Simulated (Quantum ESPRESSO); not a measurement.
**CuO under changes of volume**

One of the cells (11.721 Å³/atom); the others are scaled copies at fixed shape and fractional positions:

```
Cu O
1.0
     3.17550    0.00000    0.00000
     0.00000    3.17550    0.00000
     0.00000    0.00000    4.64953
Cu O
2 2
Direct
  0.00000 0.00000 0.00000
  0.50000 0.50000 0.00000
  0.50000 0.00000 0.26700
  0.00000 0.50000 0.73300
```

The cell was built by a generator and needn't be a form met in nature.

```yaml
Program: Quantum ESPRESSO 7.5
Functional: r2SCAN
Potentials_or_basis: SG15 PBE 1.2
Cutoff: 1197 eV
Density_cutoff: 4789 eV
k_mesh: 4 × 4 × 3
Occupations: fermi-dirac, width 0.05 eV
Spin: no spin polarisation
```

```csv
volume (Å³/atom),energy over the lowest point (meV/atom),pressure (GPa),largest force (eV/Å)
11.018,96.29,22.7,0.569
11.252,66.41,18.2,0.863
11.487,42.87,14.1,1.132
11.721,25.02,10.4,1.380
11.956,?,?,?
12.190,4.08,4.1,1.817
12.424,0.00,1.5,2.010
```

What does the run at 11.956 Å³/atom give?

Energy over the lowest point 12.26 meV/atom; pressure 7.1 GPa; largest force 1.608 eV/Å.

Worked out: A Birch-Murnaghan fit of order 3 (a polynomial in V^(-2/3)) to the other rows has its minimum at 12.57 Å³/atom, just outside them, with B0 = V·E''(V) = 126 GPa and B' = 4.8 at fixed shape and positions, which overstates the stiffness. It gives 12.25 meV/atom at 11.956 Å³/atom, against the run's 12.26, and -dE/dV = 7.1 GPa, against 7.1.

Energies are extrapolated to zero smearing.

Caveats: all runs use coarse meshes; the potentials were made for another functional, which shifts forces and pressure; the run has no spin polarisation.

Timing: 7 timed runs behind this (r2SCAN single point; inputs of 4 atoms) needed 5 to 5.1 min of wall time each (median 5 min), on one thread of Arm Neoverse V1. Launch command: `OMP_NUM_THREADS=1 pw.x -in pw.in > pw.out`. The hosts were shared, so the times are rough.
